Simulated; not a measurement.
## What DFT gives for ScCd$_{3}$

```yaml
crystal:
  lattice:
    - [3.16309, 5.39255, 0.13364]
    - [-3.19749, 5.41241, 0.05867]
    - [0.05748, 0.08512, 4.65457]
  atoms:
    - { symbol: Sc, position: [0.32545, 0.32766, 0.23303] }
    - { symbol: Sc, position: [0.66114, 0.67650, 0.72499] }
    - { symbol: Cd, position: [0.82675, 0.85018, 0.26155] }
    - { symbol: Cd, position: [0.18252, 0.65170, 0.75015] }
    - { symbol: Cd, position: [0.33853, 0.82066, 0.26303] }
    - { symbol: Cd, position: [0.16501, 0.16451, 0.71949] }
    - { symbol: Cd, position: [0.84493, 0.32081, 0.23915] }
    - { symbol: Cd, position: [0.65460, 0.16177, 0.74955] }
```

Single point with PBEsol, no spin polarisation. Cutoff 420 eV, PAW datasets, 4×4×4 (shifted by 0, 0.5, 0 steps) k mesh, fermi-dirac filling (width 0.1 eV).

Problem. Is there a gap?

Solution. It is a metal, with about 4.6 states/eV a cell as the mean within 0.25 eV of the Fermi level.

Problem. Which atom feels the largest force, and which way?

Solution. The largest is on Sc2: 1.18 eV/Å, components (0.55, -0.24, 1.02). It makes 143° with the line to a nearest neighbour, Cd3 at 2.78 Å, pointing away from it.

Problem. What do density and ELF say about some of the short contacts?

Solution. Sc–Cd at 2.78 Å: least valence density 0.21 e/Å³ and ELF 0.14 there. Cd–Cd at 2.82 Å: least valence density 0.26 e/Å³ and ELF 0.24 there. These are pseudo-fields; inside the PAW spheres they differ from the all-electron ones.

Problem. Is it stable against the elements?

Solution. -0.22 eV an atom against the elements' usual phases (free molecules for gases, crystals otherwise, with no correction for O₂ or N₂), so it is bound against them; other compounds may still compete. Relaxing would lower it.

Problem. Is the cell too large or too small?

Solution. The pressure is 2.9 GPa (compression positive), so with the atoms held at these fractions the cell would first expand; the forces are large, so a full relaxation may end otherwise. The principal stresses 0.2, 1.4, 7.0 GPa differ, so its shape would change too.

Origin: a known structure type with other elements, at an estimated volume, so it need not be a known compound. Caveats: the k mesh is coarse if the cell is a metal.

Cost: the run behind this (8 atoms in its input) needed 57 s (wall time) on one thread (processor not recorded). The program was a development build.
